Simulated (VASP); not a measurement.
# Ti2C (P-3m1) in VASP: single point with PBE+D3(BJ)

Aim: the single point of Ti2C with PBE+D3(BJ).

All numbers are computed with VASP 6.6.1; they aren't measurements. Logs are shortened: lines on timing, memory, paths and dates and some standing lists are left out, and cuts for length are marked.

## 1. The cell of the first run

It takes space group P-3m1 (No. 164, trigonal). Conventional cell: a = 3.025 Å, b = 3.025 Å, c = 4.838 Å, α = 90.00°, β = 90.00°, γ = 120.00°. Ti (site symmetry 3m) is surrounded by 3 C at 2.10 Å. C (site symmetry -3m) has 6 Ti at 2.10 Å as nearest neighbours.

The cell was built by a generator and needn't be a form met in nature.

## 2. Single point, PBE+D3(BJ) (sheets of the M2X type stacked, one a cell (P-3m1, No. 164))

The input, INCAR:

```
SYSTEM = Ti2C
PREC     = Accurate       ! precision mode
ENCUT    = 520            ! plane-wave cutoff, eV
EDIFF    = 1E-6           ! SCF threshold, eV
ISMEAR   = 0              ! smearing method
SIGMA    = 0.1            ! smearing width, eV
LREAL    = .False.        ! projectors in reciprocal space
LASPH    = .True.         ! aspherical terms in the spheres
NELM     = 100            ! most SCF steps
ALGO     = Fast           ! electronic algorithm
ISIF     = 2              ! what is computed and relaxed
LWAVE    = .False.        ! write WAVECAR
LCHARG   = .False.        ! write CHGCAR
GGA      = PE             ! functional
IVDW     = 12             ! dispersion correction
NBANDS   = 21             ! bands
```

The input, KPOINTS:

```
regular mesh
0
Gamma
  18 18 10
  0 0 0
```

The input, POSCAR:

```
Ti2C
1.0
    3.0246500002      0.0000000000      0.0000000000
   -1.5123250001      2.6194237377      0.0000000000
    0.0000000000      0.0000000000      4.8383862367
Ti C
2 1
Direct
    0.3333333333      0.6666666667      0.7593267159
    0.6666666667      0.3333333333      0.2406732841
    0.0000000000      0.0000000000      0.0000000000
```

Potentials or basis: VASP PAW PBE potentials, release 64 (Ti_sv, C).

The run is started by

```
> cat potpaw_PBE.64/Ti_sv/POTCAR potpaw_PBE.64/C/POTCAR > POTCAR
> mpirun -np 1 vasp_std > vasp.out
```

OUTCAR:

```text
SYSTEM = Ti2C
   PREC = Accurate
   ENCUT = 520
   EDIFF = 1E-6
   ISMEAR = 0
   LREAL = .False.
   LASPH = .True.
   NELM = 100
   ISIF = 2
   GGA = PE
   IVDW = 12
 IVDW          = 12

 ion  position               nearest neighbor table
   1  0.333  0.667  0.759-   3 2.10   3 2.10   3 2.10   2 2.91   2 2.91   2 2.91
   2  0.667  0.333  0.241-   3 2.10   3 2.10   3 2.10   1 2.91   1 2.91   1 2.91
   3  0.000  0.000  0.000-   1 2.10   2 2.10   1 2.10   2 2.10   2 2.10   1 2.10

  LATTYP: Found a hexagonal cell.
 ALAT       =     3.0246500002
 C/A-ratio  =     1.5996516081

  Lattice vectors:

 A1 = (   3.0246500002,   0.0000000000,   0.0000000000)
 A2 = (  -1.5123250001,   2.6194237377,   0.0000000000)
 A3 = (   0.0000000000,   0.0000000000,   4.8383862367)

Analysis of symmetry for initial positions (statically):
=====================================================================
 Subroutine PRICEL returns:
 Original cell was already a primitive cell.

 Routine SETGRP: Setting up the symmetry group for a
 hexagonal supercell.

 Subroutine GETGRP returns: Found 12 space group operations
 (whereof 12 operations were pure point group operations)
 out of a pool of 24 trial point group operations.

The static configuration has the point symmetry D_3d.

Analysis of symmetry for dynamics (positions and initial velocities):
=====================================================================
 Subroutine PRICEL returns:
 Original cell was already a primitive cell.

 Routine SETGRP: Setting up the symmetry group for a
 hexagonal supercell.

 Subroutine GETGRP returns: Found 12 space group operations
 (whereof 12 operations were pure point group operations)
 out of a pool of 24 trial point group operations.

The dynamic configuration has the point symmetry D_3d.

 Subroutine INISYM returns: Found 12 space group operations
 (whereof 12 operations are pure point group operations),
 and found     1 'primitive' translations

----------------------------------------------------------------------------------------

                                     Primitive cell

  volume of cell :      38.3338

  direct lattice vectors                    reciprocal lattice vectors
     3.024650000  0.000000000  0.000000000     0.330616766  0.190881679  0.000000000
    -1.512325000  2.619423738  0.000000000     0.000000000  0.381763357  0.000000000
     0.000000000  0.000000000  4.838386237     0.000000000  0.000000000  0.206680482

  length of vectors
     3.024650000  3.024650000  4.838386237     0.381763357  0.381763357  0.206680482

  position of ions in fractional coordinates (direct lattice)
     0.333333333  0.666666667  0.759326716
     0.666666667  0.333333333  0.240673284
     0.000000000  0.000000000  0.000000000

  ion indices of the primitive-cell ions
   primitive index   ion index
                 1           1
                 2           2
                 3           3

----------------------------------------------------------------------------------------

 KPOINTS: regular mesh

Automatic generation of k-mesh.
 Grid dimensions read from file:
 generate k-points for:   18   18   10

 Generating k-lattice:

  Cartesian coordinates                     Fractional coordinates (reciprocal lattice)
     0.018367598  0.010604538  0.000000000     0.055555556  0.000000000  0.000000000
     0.000000000  0.021209075  0.000000000     0.000000000  0.055555556  0.000000000
     0.000000000  0.000000000  0.020668048     0.000000000  0.000000000  0.100000000

  Length of vectors
     0.021209075  0.021209075  0.020668048

  Shift w.r.t. Gamma in fractional coordinates (k-lattice)
     0.000000000  0.000000000  0.000000000

 Subroutine IBZKPT returns following result:
 ===========================================

 Found    330 irreducible k-points:

 Following reciprocal coordinates:
            Coordinates               Weight
  0.000000  0.000000  0.000000      1.000000
  0.055556  0.000000  0.000000      6.000000
  0.111111  0.000000  0.000000      6.000000
  0.166667  0.000000  0.000000      6.000000
  0.222222  0.000000  0.000000      6.000000
  0.277778 -0.000000  0.000000      6.000000
[... 16 lines left out ...]
  0.333333  0.111111  0.000000     12.000000
  0.388889  0.111111  0.000000     12.000000
 [... further k-points ...]
   k-points           NKPTS =    330   k-points in BZ     NKDIM =    330   number of bands    NBANDS=     21
   number of dos      NEDOS =    301   number of ions     NIONS =      3
   total plane-waves  NPLWV =  20736
   dimension x,y,z NGX =    24 NGY =   24 NGZ =   36
   dimension x,y,z NGXF=    48 NGYF=   48 NGZF=   72
   ions per type =               2   1
   NGX,Y,Z   is equivalent  to a cutoff of  13.19, 13.19, 12.37 a.u.
   NGXF,Y,Z  is equivalent  to a cutoff of  26.38, 26.38, 24.74 a.u.
 SYSTEM =  Ti2C
   PREC   = accura    normal or accurate (medium, high low for compatibility)
   ISTART =      0    job   : 0-new  1-cont  2-samecut
   ICHARG =      2    charge: 1-file 2-atom 10-const
   ISPIN  =      1    spin polarized calculation?
   LNONCOLLINEAR =      F non collinear calculations
   LSORBIT =      F    spin-orbit coupling
   LASPH  =      T    aspherical Exc in radial PAW
   ENCUT  =  520.0 eV  38.22 Ry    6.18 a.u.   5.62  5.62  9.00*2*pi/ulx,y,z
   NELM   =    100;   NELMIN=  2; NELMDL= -5     # of ELM steps
   EDIFF  = 0.1E-05   stopping-criterion for ELM
   LREAL  =      F    real-space projection
   EDIFFG = 0.1E-04   stopping-criterion for IOM
   NSW    =      0    number of steps for IOM
   IBRION =     -1    ionic relax: 0-MD 1-quasi-New 2-CG
   NFREE  =      0    steps in history (QN), initial steepest desc. (CG)
   ISIF   =      2    stress and relaxation
   ISYM   =      2    0-nonsym 1-usesym 2-fastsym
   POTIM  = 0.5000    time-step for ionic-motion
   TEBEG  =    0.0;   TEEND  =   0.0 temperature during run
   PSTRESS=    0.0 pullay stress
   NELECT =      28.0000    total number of electrons
   NUPDOWN=      -1.0000    fix difference up-down
   EMIN   =  10.00;   EMAX   =-10.00  energy-range for DOS
   EFERMI =   0.00;   METHOD = LEGACY
   ISMEAR =     0;   SIGMA  =   0.10  broadening in eV -4-tet -1-fermi 0-gaus
   EFERMI_NEDOS =   21; number of points for ismear=-14 and -15
   IALGO  =     68    algorithm
   IMIX   =      4    mixing-type and parameters
     AMIX     =   0.40;   BMIX     =  1.00
     AMIX_MAG =   1.60;   BMIX_MAG =  1.00
  volume/ion in A,a.u.               =      12.78        86.23
  Fermi-wavevector in a.u.,A,eV,Ry     =   1.474349  2.786116 29.575061  2.173706
  Thomas-Fermi vector in A             =   2.589131
   LORBIT       =      0    0 simple, 1 ext, 2 COOP (PROOUT), +10 PAW based schemes
   GGA     = PE    functional components
   LHFCALC =     F    Hartree Fock is set to
   AEXX    =    0.0000 exact exchange contribution
   IVDW    =    12    specifies the selected vdW correction
   LEPSILON=     F    determine dielectric tensor
   LRPA    =     F    only Hartree local field effects (RPA)
 non-spin polarized calculation
 RMM-DIIS sequential band-by-band and
 Gauss-broadening in eV      SIGMA  =   0.10
  energy-cutoff  :      520.00
  volume of cell :       38.33
 maximum number of plane-waves:      1085
 NGX is ok and might be reduce to    24
   NGX = 11   NGY = 11   NGZ = 17

 number of electron      28.0000002 magnetization

 Free energy of the ion-electron system (eV)
  ---------------------------------------------------
  ext. energy  EPLUGINS =         0.00000000
  ---------------------------------------------------
  free energy    TOTEN  =       -26.67952375 eV

  energy without entropy =      -26.66972341  energy(sigma->0) =      -26.67462358

 E-fermi :   8.5813     XC(G=0): -11.9968

 val. band max:        8.5762909972   @ k =   0.2778   0.1667   0.0000
 cond. band min:       8.5814313536   @ k =   0.1111   0.1111   0.2000
 fundamental gap:      0.0051403565
 Fermi energy:         8.5813378709

 k-point     1 :       0.0000    0.0000    0.0000
  band No.  band energies     occupation
      1     -47.9915      2.00000
      2     -47.8908      2.00000
      3     -24.5961      2.00000
      4     -24.0103      2.00000
      5     -24.0072      2.00000
      6     -24.0072      2.00000
[... 13 lines left out ...]
     20      11.1390      0.00000
     21      12.4471      0.00000

 k-point     2 :       0.0556    0.0000    0.0000
  band No.  band energies     occupation
      1     -47.9892      2.00000
      2     -47.8899      2.00000
      3     -24.5905      2.00000
      4     -24.0220      2.00000
      5     -24.0118      2.00000
      6     -24.0101      2.00000
[... 13 lines left out ...]
     20      11.2197      0.00000
     21      12.5702      0.00000

 k-point     3 :       0.1111    0.0000    0.0000
  band No.  band energies     occupation
      1     -47.9825      2.00000
      2     -47.8872      2.00000
      3     -24.5741      2.00000
      4     -24.0584      2.00000
      5     -24.0246      2.00000
      6     -24.0161      2.00000
[... 13 lines left out ...]
     20      11.4281      0.00000
     21      12.8494      0.00000
[... 457 lines left out ...]
 k-point    23 :       0.3333    0.1111    0.0000
  band No.  band energies     occupation
      1     -47.9129      2.00000
      2     -47.8699      2.00000
      3     -24.4105      2.00000
      4     -24.3534      2.00000
      5     -24.2507      2.00000
      6     -24.1428      2.00000
[... 13 lines left out ...]
     20      12.9368      0.00000
     21      13.2189      0.00000

 k-point    24 :       0.3889    0.1111    0.0000
  band No.  band energies     occupation
      1     -47.9036      2.00000
      2     -47.8704      2.00000
      3     -24.4186      2.00000
      4     -24.3600      2.00000
      5     -24.2579      2.00000
      6     -24.1645      2.00000
[... 13 lines left out ...]
     20      12.7495      0.00000
     21      13.0175      0.00000

 [... further k-points ...]

------------------------ aborting loop because EDIFF is reached ----------------------------------------

 Edisp (eV)   -1.45875

 E8    (eV) :    -0.6550

  FORCE on cell =-STRESS in cart. coord.  units (eV):
  Direction    XX          YY          ZZ          XY          YZ          ZX
  --------------------------------------------------------------------------------------
  -------------------------------------------------------------------------------------
  Total       0.02539     0.02539     0.01395     0.00000     0.00000     0.00000
  in kB       1.06098     1.06098     0.58322     0.00000     0.00000     0.00000
  external pressure =        0.90 kB  Pullay stress =        0.00 kB

 VOLUME and BASIS-vectors are now :
 -----------------------------------------------------------------------------
  energy-cutoff  :      520.00
  volume of cell :       38.33
      direct lattice vectors                 reciprocal lattice vectors
     3.024650000  0.000000000  0.000000000     0.330616766  0.190881679  0.000000000
    -1.512325000  2.619423738  0.000000000     0.000000000  0.381763357  0.000000000
     0.000000000  0.000000000  4.838386237     0.000000000  0.000000000  0.206680482

 POSITION                                       TOTAL-FORCE (eV/Angst)
 -----------------------------------------------------------------------------------
     -0.00000      1.74628      3.67392        -0.000000      0.000000     -0.024920
      1.51233      0.87314      1.16447         0.000000     -0.000000      0.024920
      0.00000      0.00000      0.00000         0.000000      0.000000      0.000000
 -----------------------------------------------------------------------------------
    total drift:                                0.000000     -0.000000     -0.000000

  FREE ENERGIE OF THE ION-ELECTRON SYSTEM (eV)
  ---------------------------------------------------
  free  energy   TOTEN  =       -28.1382755066 eV

  energy  without entropy=      -28.1284751621  energy(sigma->0) =      -28.13337533
```

Run time: 11 min. Hardware: 1 thread of Intel Xeon Platinum 8259CL at 2.50GHz (Skylake/Cascade Lake), shared host; peak memory 0.36 GiB.

Results:

```yaml
Free_energy: -28.1383 eV
Pressure: 0.1 GPa
Largest_force: 0.025 eV/Å
Band_gap_on_the_k_mesh: none (metal or under the smearing width)
Dispersion_energy_per_atom: -0.486 eV
```

Forces in eV/Å, atoms in the order of the input:
```
Ti   0.000  0.000 -0.025
Ti   0.000  0.000  0.025
C    0.000  0.000  0.000
```

Caveat: pairwise dispersion overbinds metals, which lowers pressure and volume.
